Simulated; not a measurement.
Computed with an electronic-structure code, DFT PBE, scalar-relativistic, plane waves, PAW. All cells share a 420 eV cutoff and Γ-centred k meshes spaced about 0.3 Å⁻¹ or finer (0.25 for metals, 2π included). No spin polarisation.

This relaxed NaSr2 cell comes from a structure search over trial cells.

```cif
data_structure
_symmetry_space_group_name_H-M 'P 1'
_symmetry_Int_Tables_number 1
_cell_length_a 8.1897
_cell_length_b 8.1897
_cell_length_c 8.1897
_cell_angle_alpha 148.790
_cell_angle_beta 148.790
_cell_angle_gamma 44.721
_cell_volume 147.04
loop_
_atom_site_label
_atom_site_type_symbol
_atom_site_fract_x
_atom_site_fract_y
_atom_site_fract_z
_atom_site_occupancy
Na1 Na 0.00000 0.00000 0.00000 1
Sr1 Sr 0.34559 0.34559 0.00000 1
Sr2 Sr 0.65441 0.65441 0.00000 1
```

Q: Does it survive phonon and random-displacement tests?

A: As far as tested, yes. The phonons on a 2×2×2 q mesh of the computed 3-atom cell show no imaginary mode. (Phonon run: 12×12×12 k mesh, Gaussian smearing of 0.10 eV.) After random moves of the atoms it relaxes back. The optical modes at Γ run from 71 to 117 cm⁻¹, and the highest mode on the mesh lies at 122 cm⁻¹. Around Na lie 8 Sr at 3.90 Å and 4 Na at 4.41 Å; around Sr lie 4 Na at 3.90 Å, 8 Sr at 4.25–4.41 Å and 1 Sr at 4.68 Å. The phonon run warned that its eigensolver hadn't fully converged.

Phonons of metals hang on the k mesh and the smearing.

Wall times, where recorded: PBE cell relaxation (3 atoms), 59 s on one thread; PBE phonon run, 9.1 min on 3 threads. They ran on AMD EPYC 9R45 (Zen 5). Launch command of the longer: `dft run input.yaml --threads 3 --pin off --max-ram 7680MiB --backend cpu --events-out ev --progress --plain --runs-dir out`. Each time covers all that its run computed. The hosts were shared with other jobs. The program was a development build.
